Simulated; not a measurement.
## Two states of EuMn2P2

```
Eu P Mn
1.0
     2.08828    3.63773    0.00078
    -2.10406    3.64684    0.00541
    -0.00786    0.00607    7.12242
Eu P Mn
1 2 2
Cartesian
  -2.0025 3.7130 0.0807
  0.2005 2.5277 1.9291
  -0.1475 4.9985 5.3433
  0.2085 2.1831 4.5354
  -0.0475 5.1746 2.3589
```

Single point with PBE. Cutoff 420 eV, PAW datasets, 5×5×3 (shifted by 0.5, 0.5, 0 steps) k mesh, fermi-dirac filling (width 0.1455 eV).

State A: Eu1 up, Mn4 down, Mn5 up (collinear spin). State B: Eu1 up, Mn4 up, Mn5 down (collinear spin).

Question: Which state is lower, and how do they differ?

Answer: State B is lower by 15.7 meV an atom at zero smearing; in free energy at this smearing B lies -12.4 meV an atom from A.

```tsv
state	free energy (meV/atom)	largest moment in a small sphere (μB)	net moment (μB/cell)	gap on mesh (eV)	pressure (GPa)	largest force (eV/Å)
A	12.4	6.58	6.68	metal	-2.2	3.56
B	0.0	6.59	6.87	metal	-2.3	3.59
```

Origin: a strained cell with displaced atoms, so it need not be a known compound. Caveats: the k mesh is coarse if the cell is a metal; atoms or cell far from equilibrium; f shells without a U or exact exchange are poorly placed.

Cost: of two timed runs behind this (inputs of 5 atoms), the shorter took 54 s of wall time and the longer 96 s, on one thread (processor not recorded). The program was a development build.
